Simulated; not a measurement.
Level of theory: DFT PBE, scalar-relativistic, plane waves, PAW. All cells share a 420 eV cutoff and Γ-centred k meshes spaced at most about 0.3 Å⁻¹ (about 0.25 or finer for metals, 2π included). No spin polarisation.

All energies are static (0 K, no zero-point motion).

Two forms of Ti2TeAs2 were relaxed alike.

A. Space group P3m1 (No. 156), trigonal, a = 3.788 Å, c = 8.787 Å. Ti on its first site is surrounded by 6 As at 2.59–2.60 Å; around Ti on its second site lie 3 As at 2.59 Å and 3 Te at 2.80 Å; Te is surrounded by 3 Ti at 2.80 Å, 1 As at 2.85 Å and 1 As at 3.14 Å; around As on its first site lie 6 Ti at 2.59–2.60 Å, 1 As at 2.80 Å and 1 Te at 3.14 Å; around As on its second site lie 3 Ti at 2.59 Å, 1 As at 2.80 Å and 1 Te at 2.85 Å.

B. Space group R3m (No. 160), trigonal, a = 3.670 Å, c = 26.981 Å. Ti on its first site has 6 As at 2.56–2.61 Å; Ti on its second site is surrounded by 3 As at 2.57 Å and 3 Te at 2.78 Å; around Te lie 3 Ti at 2.78 Å; As on its first site is surrounded by 3 Ti at 2.56 Å; around As on its second site lie 6 Ti at 2.57–2.61 Å.

Question: Which is lower in energy, and by how much?

Answer: B is lower, by 59 meV/atom. A has space group P3m1 (No. 156), 21.8 Å³/atom and no gap on its mesh; B has space group R3m (No. 160), 21.0 Å³/atom and no gap. Both come from invented guesses.

Spin–orbit coupling, which can matter for Te, is left out. Cells relaxed within their symmetry can be saddle points.
